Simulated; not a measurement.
## Band table of V (square monolayer)

```xyz
1
Lattice="2.4376 0.0000 0.0000 0.0000 2.4376 0.0000 0.0000 0.0000 16.0000" Properties=species:S:1:pos:R:3 pbc="T T T"
V     0.0000    0.0000    8.0000
```

The layer was relaxed from a prototype, whose stability wasn't tested.

Level of theory: DFT with PBE, scalar-relativistic, in the program; a Γ-centred 17×17×1 k mesh, Fermi–Dirac smearing of 0.03 eV, no spin polarisation. LAPW: all electrons, basis error target 1 meV/atom.

This run: both vectors of the relaxed plane scaled by 1.06.

Path points, in fractions of the reciprocal vectors: Γ (0.000, 0.000, 0.000), X (0.000, 0.500, 0.000), M (0.500, 0.500, 0.000). Levels in eV from the Fermi level; bands 5 to 9, counted from the lowest band of the run. The gap is zero.

```
# k(1/Å) point b5 b6 b7 b8 b9
0.000 Γ -4.33 -1.91 -0.73 0.33 2.33
0.322 - -3.84 -1.61 -0.50 0.10 2.38
0.644 - -2.71 -0.73 -0.57 0.20 2.49
0.967 - -1.72 -1.24 0.50 1.26 1.86
1.289 X -1.50 -1.37 1.17 1.61 1.99
1.611 - -1.34 -0.71 0.01 1.31 2.03
1.933 - -1.51 -0.92 0.92 0.96 1.77
2.255 - -2.55 -0.46 0.06 1.83 3.51
2.578 M -2.92 -0.25 -0.25 2.00 4.70
3.033 - -2.24 -0.36 0.09 1.66 2.89
3.489 - -1.50 -0.37 0.42 0.72 0.96
3.945 - -3.36 -1.30 -0.30 0.01 1.91
4.400 Γ -4.33 -1.91 -0.73 0.33 2.33
```

Time and hardware: the run behind this took 14 s of wall time on 2 threads of Intel Xeon, with a peak memory of 0.54 GiB. Launch command: `dft run input.yaml --threads 2 --pin off --max-ram 4096MiB --backend cpu --events-out ev --progress --plain --runs-dir out`. The host was shared, so the time is rough. The program was a development build.
